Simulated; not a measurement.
Input

```yaml
crystal:
  lattice:
    - [-1.567686725, 1.567686725, 1.567686725]
    - [1.567686725, -1.567686725, 1.567686725]
    - [1.567686725, 1.567686725, -1.567686725]
  atoms:
    - { symbol: W, position: [0.0, 0.0, 0.0] }
hamiltonian:
  xc: lda
  pseudopotentials:
    kind: paw
    paw:
      W: "pseudopotentials/W.paw"
basis:
  ecutwfc: 420
  fft_grid_basis: typed
kpoints:
  mp_grid: { grid: [14, 14, 14], shift: [0, 0, 0] }
magnetization:
  spin_polarized: false
scf:
  occupations: { method: cold, width: 0.03 }
  lower_state_search: "off"
output:
  stress: true
  write_density: true
  write_potential: true
  elf: true
  volumetric_format: npy
```

and its output:

```
Warning: the record states the generating functional pbe (its physics header spells it `PBE`), which answers neither for hamiltonian.xc's functional nor for the lda family's — results may be inconsistent (PPs are generated against a specific XC)
Engine: dft, aarch64-unknown-linux-gnu
Pseudopotentials: kind: paw
Pseudopotential: W, paw, valence charge 14, recommended cutoff 420 eV (normal) 
Functional definition: SPW92
  exchange = slater_x
  correlation = pw_c
Crystal: 1 atoms, lattice volume = 15.411 Å³
Basis set: ecut = 420 eV, 321 PW (Γ)
Bands: 11, of which v1, the nominal top of the filled ones, is band 7 counted from 1 (6 counted from 0)
Symmetry: 48 space group operations
Space group: Im-3m (ITA 229), of the structure as read, at distance tolerance 2.5e-5 Å
k-points: 104 of 2744
Non-local potential: W, projectors of the file, l = 0: 3, l = 1: 2, l = 2: 2, l = 3: 1
PAW form: soft (Blöchl's): semilocal exchange-correlation on the pseudo side does not see the compensation charge
PAW frozen core: W, regenerated for the run's functional, and the local potential with it (the file was generated under x = pbe(κ = 0.804, μ = 0.2195149727645171), c = pbe(β = 0.06672455060314922))
PAW one-centre angular grid: W, 590 points (default); XC on 64 Gauss nodes
Initial density: superposition of atomic densities (neutral atoms: chi_scale 0, normalization atom), corrected by the library's trained network
Initial wavefunctions: pseudopotential atomic-orbital guess
Functional: x = slater, c = lda
SCF iter   1: F=—  HF=-10129.836694 eV  |F-HF|=—  |Δ(HF+E_count)|=         —  Δρ=5.08e-3  dr2=2.70e-3  ethr=1.77e-3  ⟨swp⟩=5.4  Hψ=6213  notcnv=0
SCF iter   2: F=—  HF=-10129.835588 eV  |F-HF|=—  |Δ(HF+E_count)|=   1.11e-3  S|Δr|=    0.00e0  Δρ=2.13e-3  dr2=2.39e-4  ethr=1.93e-5  ⟨swp⟩=2.4  Hψ=2535  notcnv=0  defer=7
SCF iter   3: F=—  HF=-10129.835605 eV  |F-HF|=—  |Δ(HF+E_count)|=   1.67e-5  S|Δr|=    0.00e0  Δρ=5.87e-4  dr2=1.26e-5  ethr=1.71e-6  ⟨swp⟩=1.6  Hψ=1297  notcnv=0  defer=7
SCF iter   4: F=—  HF=-10129.835607 eV  |F-HF|=—  |Δ(HF+E_count)|=   2.44e-6  S|Δr|=    0.00e0  Δρ=3.27e-5  dr2=1.25e-7  ethr=9.01e-8  ⟨swp⟩=1.2  Hψ=1249  notcnv=0  defer=7
SCF iter   5: F=-10129.835607 eV  HF=-10129.835607 eV  |F-HF|=1.42e-9  |Δ(HF+E_count)|=   5.66e-8  S|Δr|=    0.00e0  Δρ=4.01e-6  dr2=1.76e-9  ethr=7.14e-10  ⟨swp⟩=9.3  Hψ=7524  notcnv=0
SCF 1 converged in 5 iterations: F = -10129.835607 eV  dr2 = 1.76e-9
SCF converged after 5 iterations
Stability not checked: this state was not tested for a lower state beside it, because cold or Methfessel-Paxton smearing, or corrected tetrahedra, fill the levels in a way that the test cannot read (fill_not_monotonic; see scf.lower_state_search)
Free energy (F): -10129.835607 eV
Harris-Foulkes:  -10129.835607 eV  (|F-HF|=1.42e-9)
Internal energy: -10129.835578 eV  (E = F + TS)
E sigma→0 (E₀):  -10129.835597 eV
Entropy (-TS):   -0.000029 eV (-0.029 meV/atom)
Fermi energy:    23.138958 eV
--- Per-component energies (eV) ---
  E_band       = -76.258064
  E_kinetic    = 452.019837
  E_local      = -585.728268  (includes V_loc(G=0)·N_el)
  E_nonlocal   = 6.395673
  E_hartree    = 210.515233
  E_xc         = -265.649041
  E_vxc        = -239.715290  (∫ρ·V_xc dr)
  E_paw        = -8309.730111  (= ΣΔE_a)
  E_vpaw       = -130.261590  (= ΣTr[D̂ρ^β])
  E_aug_tail   = -0.000070  (compensation charges beyond the density's cutoff)
  E_ewald      = -1637.941983
  E_core_change = 0.283153  (= ΣΔE_core)
  E_smearing   = -0.000029  (= −TS)
  E_closure    = -0.000000  (closes the sum)
  Σ components = -10129.835607   (vs F -10129.835607, Δ=0.00e0)
--- Stress (GPa, compression-positive) ---
       -0.079971       0.000000      -0.000000
        0.000000      -0.079971      -0.000000
       -0.000000       0.000000      -0.079971
  P = ⅓ Tr σ = -0.0800 GPa (-0.800 kbar)
--- Band table (eV; the first three rows and the last of 104) ---
  k-point 0: bands = ["-51.0764", "-14.6116", "-14.6116", "-14.6116", "13.2487", "21.6787", "21.6787", "21.6787", "25.2377", "25.2377", "37.6659"]
  k-point 1: bands = ["-51.0688", "-14.6882", "-14.6353", "-14.6121", "13.5047", "21.5249", "21.6440", "21.9276", "24.9972", "25.2409", "37.8811"]
  k-point 2: bands = ["-51.0477", "-14.8988", "-14.7012", "-14.6133", "14.2212", "21.1209", "21.4743", "22.6605", "24.5972", "25.2694", "38.3434"]
  k-point 103: bands = ["-50.8090", "-15.6029", "-15.6029", "-15.6029", "16.9204", "16.9204", "28.3345", "28.3345", "28.3345", "31.5453", "31.5453"]
```

Launched by

```sh
dft run input.yaml --threads 2 --pin off --max-ram 5120MiB --backend cpu --events-out ev --progress --plain --runs-dir out
```

On 2 threads of Arm Neoverse V2 (shared host) this took about 0.72 s of wall time and 1.2 s of CPU time, with 0.27 GiB at the peak.
